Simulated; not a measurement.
From CsLuS2 to KLuS$_{2}$

```yaml
crystal:
  lattice:
    - [1.99080, 3.44817, 0.00000]
    - [-1.99080, 3.44817, 0.00000]
    - [0.00000, -2.29878, 7.59475]
  atoms:
    - { symbol: Lu, position: [0.50000, 0.50000, 0.50000] }
    - { symbol: S, position: [0.23030, 0.23030, 0.69090] }
    - { symbol: S, position: [0.76970, 0.76970, 0.30910] }
    - { symbol: Cs, position: [0.00000, 0.00000, 0.00000] }
```

Computed with plane-wave PAW DFT: PBE, 420 eV cutoff, 8×8×8 Γ-centred mesh, fermi-dirac occupations of width 0.100 eV. Spin: none. Single points at fixed atoms.

Now every Cs is replaced by K on the same fractional sites, and the cell goes from 26.07 to 25.64 Å³ an atom (a = 3.960 Å, b = 3.960 Å, c = 7.891 Å, α = 104.53°, β = 104.53°, γ = 60.00°; 8×8×8 Γ-centred mesh, fermi-dirac occupations of width 0.100 eV).

Q: How do gap, charges, pressure and binding respond?

A: The runs give:

| quantity | CsLuS2 | KLuS$_{2}$ |
| --- | --- | --- |
| gap on the mesh (eV) | 1.94 | 2.37 |
| pressure (GPa) | 3.6 | 0.0 |
| formation energy (eV/atom) | -1.756 | -1.852 |

Mean Bader charges in e: Cs +0.75 becomes K +0.80; Lu +1.92 → +1.93, S -1.33 → -1.36. K is about as electronegative as Cs (Pauling 0.82 against 0.79), and the charges barely move. The gap on the mesh goes from 1.94 to 2.37 eV.

Origins: CsLuS2, a known structure type with other elements put in, at an estimated volume; KLuS2, a known structure type with other elements put in, at an estimated volume. An invented cell need not be a known compound.

Caveats: atoms and cells are not relaxed; pressure is positive in compression; a dash marks a value that doesn't apply or isn't given.

Timing: of two timed runs behind this (inputs of 4 atoms), the shorter needed 24 s of wall time and the longer 29 s, on one thread (processor not recorded). The program was a development build.
